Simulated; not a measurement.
Theory: DFT PBE, scalar-relativistic, plane waves, PAW. All cells share a 420 eV cutoff and Γ-centred k meshes spaced at most about 0.3 Å⁻¹ (about 0.25 or finer for metals, 2π included). No spin polarisation.

Temperature and zero-point effects are left out.

Compare these two cells of SiSn5, each relaxed at this level.

A.

Space group P-3m1 (No. 164). a = 4.568 Å, b = 4.568 Å, c = 22.503 Å, α = 90.00°, β = 90.00°, γ = 120.00°
```csv
atom,site,symmetry,x,y,z
Si,2d,3m.,0.3333,0.6667,0.0128
Sn,2d,3m.,0.3333,0.6667,0.1299
Sn,2c,3m.,0.0000,0.0000,0.8240
Sn,2c,3m.,0.0000,0.0000,0.6968
Sn,2d,3m.,0.6667,0.3333,0.3495
Sn,2d,3m.,0.6667,0.3333,0.4769
```

B.

Space group P6/mmm (No. 191). a = 5.499 Å, b = 5.499 Å, c = 6.053 Å, α = 90.00°, β = 90.00°, γ = 120.00°
```json
{"atom": "Si", "site": "1a", "symmetry": "6/mmm", "x": "0.0000", "y": "0.0000", "z": "0.0000"}
{"atom": "Sn", "site": "2c", "symmetry": "-6m2", "x": "0.3333", "y": "0.6667", "z": "0.0000"}
{"atom": "Sn", "site": "2d", "symmetry": "-6m2", "x": "0.3333", "y": "0.6667", "z": "0.5000"}
{"atom": "Sn", "site": "1b", "symmetry": "6/mmm", "x": "0.0000", "y": "0.0000", "z": "0.5000"}
```

Question: Which would you expect to be lower, and how large is the difference?

Answer: A is lower, by 57 meV/atom. A has Si and Sn ordered on diamond sites, space group P-3m1 (No. 164), 33.9 Å³/atom and no gap on its mesh; B has space group P6/mmm (No. 191), 26.4 Å³/atom and no gap. Counting Sn atoms around Si (those within 1.25 times the shortest such distance or 1.15 times the sum of covalent radii; the shortest distance is added where it is long for a bond), A has Si 1 and B has Si 8 from 3.0 Å. The lower one is the more open, so pressure narrows the difference. Even the lower one lies +0.12 eV/atom against the reference forms of the elements (uncorrected), so neither is stable at this level. Both come from invented guesses.

The zero gap of P-3m1 may come from the functional, which often closes small gaps. Cells relaxed within their symmetry can be saddle points.
